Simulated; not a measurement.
Below is a relaxed structure of Al3GaN4. The cell was found from a structure generator's guess, not taken from experiment.

Computed with an electronic-structure code, DFT PBE, scalar-relativistic, plane waves, PAW. Cutoff 420 eV, Γ-centred mesh, Gaussian smearing, no spin polarisation.

```
Al Ga N
1.0
     2.91428    0.00000    0.00000
     0.00000    2.91428    0.00000
     0.00000    0.00000    8.26076
Al Ga N
3 1 4
Cartesian
  0.0000 0.0000 0.0000
  1.4571 1.4571 2.0308
  1.4571 1.4571 6.2300
  0.0000 0.0000 4.1304
  0.0000 0.0000 6.2460
  1.4571 1.4571 0.0000
  0.0000 0.0000 2.0148
  1.4571 1.4571 4.1304
```

Formation energies are uncorrected and refer to the elements' standard structures at the same level (N₂ as a molecule).

(1) What space group does it have?

(2) How far does it lie from the elements in energy?

(3) Is it a metal?

Results:

(1) P4/mmm (No. 123), with Al and Ga ordered on rock salt sites. Conventional cell: a = 2.914 Å, c = 8.261 Å. Around Al on a site of symmetry 4/mmm lie 6 N at 2.01–2.06 Å; Al on a site of symmetry 4mm is surrounded by 6 N at 2.03–2.10 Å; Ga has 6 N at 2.06–2.12 Å; N on a site of symmetry 4mm has 5 Al at 2.01–2.06 Å and 1 Ga at 2.12 Å; 2 more sites not described.

(2) −0.867 eV/atom.

(3) No, the gap on the 10×10×4 mesh is 2.33 eV.

The last run used a 10×10×4 mesh (in the run's order of axes) for its 8-atom cell and Gaussian smearing of 0.02 eV. Kohn–Sham gaps at this level usually fall short of measured ones. A structure relaxed within its symmetry needn't be a true minimum. Another cell of Al3GaN4 relaxed alike, in P3m1, lies 264 meV/atom lower, so this cell isn't the stable form at this level.

Wall times with 8 atoms in the input, where recorded: PBE single point (2 runs), 6.6 to 27 s each; PBE cell relaxation (3 runs), 62 to 89 s each. They ran on one thread of Intel Xeon at 2.5 GHz (Skylake/Cascade Lake). Launch command: `dft run input.yaml --threads 1 --pin off --max-ram 2560MiB --backend cpu --events-out ev --progress --plain --runs-dir out`. The times give a sense of scale, and aren't a controlled comparison. The hosts were shared with other jobs. The program was a development build.
